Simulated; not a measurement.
Computed with DFT PBE, scalar-relativistic, plane waves, PAW. All cells share a 420 eV cutoff and Γ-centred k meshes spaced at most about 0.3 Å⁻¹ (about 0.25 or finer for metals, 2π included). No spin polarisation in the final relaxations.

Temperature and zero-point effects are left out. All come from trial cells, and lower structures may exist.

Question: Which of these relaxed structures of TiMo is the lowest in energy?
A.

Space group Fm-3m (No. 225). a = 5.190 Å, b = 5.190 Å, c = 5.190 Å, α = 90.00°, β = 90.00°, γ = 90.00°
```tsv
atom	site	symmetry	x	y	z
Ti	4b	m-3m	0.5000	0.0000	0.0000
Mo	4a	m-3m	0.0000	0.0000	0.0000
```

B.

Space group P4/mmm (No. 123). a = 2.644 Å, b = 2.644 Å, c = 4.656 Å, α = 90.00°, β = 90.00°, γ = 90.00°
```csv
atom,site,symmetry,x,y,z
Ti,1d,4/mmm,0.5000,0.5000,0.5000
Mo,1a,4/mmm,0.0000,0.0000,0.0000
```

C.

Space group Pm-3m (No. 221). a = 3.165 Å, b = 3.165 Å, c = 3.165 Å, α = 90.00°, β = 90.00°, γ = 90.00°
```csv
atom,site,symmetry,x,y,z
Ti,1b,m-3m,0.5000,0.5000,0.5000
Mo,1a,m-3m,0.0000,0.0000,0.0000
```

Answer: C. It has the caesium chloride type, space group Pm-3m (No. 221); the next, B, with space group P4/mmm (No. 123), lies 125 meV/atom higher. Counting all near atoms (those within 1.25 times the shortest distance at each site; a plus sign parts nearer from farther groups), the lowest has Ti 8+6, Mo 8+6 and the next has Ti 4+8, Mo 4+8.

Cells relaxed within their symmetry can be saddle points. Some candidate types were left out of the draw beforehand, so a known form may be missing.

Cost: 3 of the runs behind this (PBE cell relaxation; inputs of 2 atoms) took 25 to 59 s of wall time each, on one thread of Intel Xeon at 2.7 GHz. Launch command: `dft run input.yaml --threads 1 --pin off --max-ram 2560MiB --backend cpu --events-out ev --progress --plain --runs-dir out`. The hosts were shared with other jobs. The program was a development build.
